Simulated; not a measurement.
Trial structures of TiW3C4: starts and ends

These are results of an electronic-structure code, DFT PBE, scalar-relativistic, plane waves, PAW, not measurements. Settings: cutoff 420 eV, Γ-centred meshes spaced at most about 0.3 Å⁻¹, and about 0.25 Å⁻¹ or finer for metals (2π included), Gaussian smearing. Collinear spin in cells that started with moments and kept them past the coarse steps, no spin elsewhere.

Each guess was relaxed in cell and atoms at zero pressure, within the symmetry of its start. Temperature and zero-point effects are left out. Coordination counts C atoms around Ti and W (those within 1.25 times the shortest such distance or 1.15 times the sum of covalent radii). For orderings, «n of Z unlike» gives the unlike atoms among the Z nearest shared sites at the start, averaged over those sites.

```tsv
guess	made from	start group	V start (Å³/atom)	end group	V end (Å³/atom)	coordination at the end	gap on mesh (eV)	largest moment (μB)	E over the lowest end (meV/atom)
1	Ti/W on rock salt sites, 6.0 of 12 unlike	Pm-3m	14.7	Pm-3m	10.4	Ti 6, W 6	0	-	63
2	Ti/W on rock salt sites, 4.0 of 12 unlike	P4/mmm	14.7	P4/mmm	10.4	Ti 6, W 6	0	-	84
3	Ti/W on rock salt sites, 6.0 of 12 unlike	I4/mmm	14.7	?	?	?	?	?	?
4	Ti/W on tungsten carbide sites, 1.0 of 8 unlike	P-6m2	14.7	P-6m2	10.6	Ti 6, W 6	0	0.3	0
```

Guess 3 as it starts:

```cif
data_structure
_symmetry_space_group_name_H-M 'P 1'
_symmetry_Int_Tables_number 1
_cell_length_a 5.9988
_cell_length_b 5.9988
_cell_length_c 5.9988
_cell_angle_alpha 131.810
_cell_angle_beta 131.810
_cell_angle_gamma 70.529
_cell_volume 117.51
loop_
_atom_site_label
_atom_site_type_symbol
_atom_site_fract_x
_atom_site_fract_y
_atom_site_fract_z
_atom_site_occupancy
Ti1 Ti 0.00000 0.00000 0.00000 1
W1 W 0.25000 0.75000 0.50000 1
W2 W 0.75000 0.25000 0.50000 1
W3 W 0.50000 0.50000 0.00000 1
C1 C 0.00000 0.50000 0.50000 1
C2 C 0.75000 0.75000 0.00000 1
C3 C 0.50000 0.00000 0.50000 1
C4 C 0.25000 0.25000 0.00000 1
```

Task: Fill in the missing row: what does this guess relax into, and where does it rank?

Result: It ends in Ti and W ordered on rock salt sites, space group I4/mmm (No. 139), with a = 4.360 Å, c = 8.713 Å, 10.4 Å³/atom and no gap; its coordination is Ti 6, W 6, without spin. It lies 60 meV/atom over the lowest end, above guess 4 and within the noise of guess 1. Counting C atoms around Ti and W, this end and the lowest (guess 4) both have Ti 6, W 6.

Space group I4/mmm (No. 139). a = 4.360 Å, b = 4.360 Å, c = 8.713 Å, α = 90.00°, β = 90.00°, γ = 90.00°
| atom | site | symmetry | x | y | z |
| --- | --- | --- | --- | --- | --- |
| Ti | 2a | 4/mmm | 0.0000 | 0.0000 | 0.0000 |
| W | 4d | -4m2 | 0.5000 | 0.0000 | 0.2500 |
| W | 2b | 4/mmm | 0.5000 | 0.5000 | 0.0000 |
| C | 4c | mmm. | 0.5000 | 0.0000 | 0.0000 |
| C | 4e | 4mm | 0.5000 | 0.5000 | 0.2531 |

The zero of energy is the elements' standard structures at the same level; no fitted shifts are applied.

Task: Is the lowest end bound against the elements?

Result: Yes: its formation energy is −0.15 eV/atom. Whether it is stable depends on the other phases of the system, which aren't compared here.

For metals, differences of a few meV/atom aren't resolved. Spin–orbit coupling, which can matter for W, is left out. The reference form of C is held partly by dispersion forces, which this level lacks. Another magnetic order may lie lower. Cells relaxed within their symmetry can be saddle points. A lower structure may well exist outside this small set. Some structure types and database cells were kept out of the candidates from the start, so a known form may be missing.

The tungsten carbide arrangement lies lowest, 60 meV/atom below the best rock salt ordering, although Ti and W have six carbon neighbours in both. What differs is the shape of the site: trigonal prismatic in the former, octahedral in the latter. The likely reason is electron count. In rock salt TiC the metal-carbon bonding states are just filled, whereas the extra electrons of group 6 W enter less favourable metal d states, which the prismatic structure accommodates better. Denser packing isn't the cause, as the lowest end has the larger volume.

Within the rock salt set, the two orderings with the most unlike neighbours lie below the third, suggesting a mild preference for dispersed Ti. The single tungsten carbide ordering can't show whether this holds there too. Hexagonal WC is known to dissolve very little Ti, while cubic TiC takes up much W, so the negative formation energy probably reflects strong metal-carbon bonding in general rather than a tendency to form this ordered compound.

Run times: 4 of the runs behind this (PBE cell relaxation; inputs of 8 atoms) took 43 s to 6 min of wall time each, on one thread of Arm Neoverse V2. Launch command: `dft run input.yaml --threads 1 --pin off --max-ram 2560MiB --backend cpu --events-out ev --progress --plain --runs-dir out`. The hosts were shared, so the times are rough. The program was a development build.
